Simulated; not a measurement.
Crystal: SeO$_{2}$, fluorite type, 3 atoms in the cell.

The calculation used r²SCAN, plane waves, PAW datasets (generated soft set 1) in a development build.

Cutoff 500 eV; k-mesh 12×12×12 Γ-centred; Fermi–Dirac smearing of 0.1 eV; no spin polarisation.

What equilibrium volume, lattice constant and bulk modulus does this give?

V₀ = 10.714 Å³/atom (a₀ = 5.047 Å), B₀ = 185 GPa, B₀′ = 4.41. The points behind the fit:

| V (Å³/atom) | a (Å) | E − E(min) (meV/atom) | P (GPa) |
| --- | --- | --- | --- |
| 10.143 | 4.9558 | 18.97 | 11.44 |
| 10.474 | 5.0091 | 2.81 | 4.42 |
| 10.804 | 5.0613 | 0.00 | -1.53 |
| 11.135 | 5.1124 | 8.50 | -6.56 |
| 11.466 | 5.1625 | 26.55 | -10.81 |

The stress includes the program's correction for the finite plane-wave basis.

This cubic structure is a model: it isn't the usual form of the substance at ambient conditions, and such phases are metastable or hypothetical.
